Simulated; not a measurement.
# B: the cost of one run

Computed with an electronic-structure code (DFT PBE, scalar-relativistic, plane waves, PAW, unless a step's input says otherwise).

## (1) Starting point

It takes space group C222 (No. 21, orthorhombic). Conventional cell: a = 3.268 Å, b = 7.399 Å, c = 2.666 Å, α = 90.00°, β = 90.00°, γ = 90.00°. B (site symmetry 222) has 4 B at 1.68 Å as nearest neighbours. B (site symmetry 1) is surrounded by 4 B at 1.61 to 1.74 Å.

Coordinates:

```
B
1.0
     1.63400   -3.69930    0.00000
     1.63400    3.69930    0.00000
     0.00000    0.00000    2.66593
B
5
Cartesian
  1.6340 0.0000 0.0000
  0.4841 -1.0433 0.6413
  2.7839 1.0433 0.6413
  2.7839 -1.0433 2.0246
  0.4841 1.0433 2.0246
```

A structure generator made this guess: 4-connected net of one element (C222, No. 21). Its size is a rough estimate.

## (2) The guess as it stands, on a coarse mesh

Input file input.yaml:

```yaml
crystal:
  lattice:
    - [1.63400217, -3.69929934, 0.0]
    - [1.63400217, 3.69929934, 0.0]
    - [0.0, 0.0, 2.66593131]
  atoms:
    - { symbol: B, position: [0.5, 0.5, 0.0] }
    - { symbol: B, position: [0.28915799, 0.007119, 0.24056298] }
    - { symbol: B, position: [0.71084201, 0.992881, 0.24056298] }
    - { symbol: B, position: [0.992881, 0.71084201, 0.75943702] }
    - { symbol: B, position: [0.007119, 0.28915799, 0.75943702] }
basis:
  ecutwfc: 420
kpoints:
  mp_grid: { grid: [6, 6, 6] }
hamiltonian:
  xc: pbe
scf:
  occupations: { method: gaussian, width: 0.1 }
  lower_state_search: "off"
output:
  forces: true
  stress: true
  eigenvalues: true
```

On the command line:

```bash
dft run input.yaml --threads 1 --pin off --max-ram 2560MiB --backend cpu --events-out ev --progress --plain --runs-dir out
```

**Question.** How long does this run take on 1 thread of Intel Xeon at 2.50GHz (Skylake/Cascade Lake), shared host, and how much memory does it need?

About 5.2 s, with a peak of 0.32 GiB.
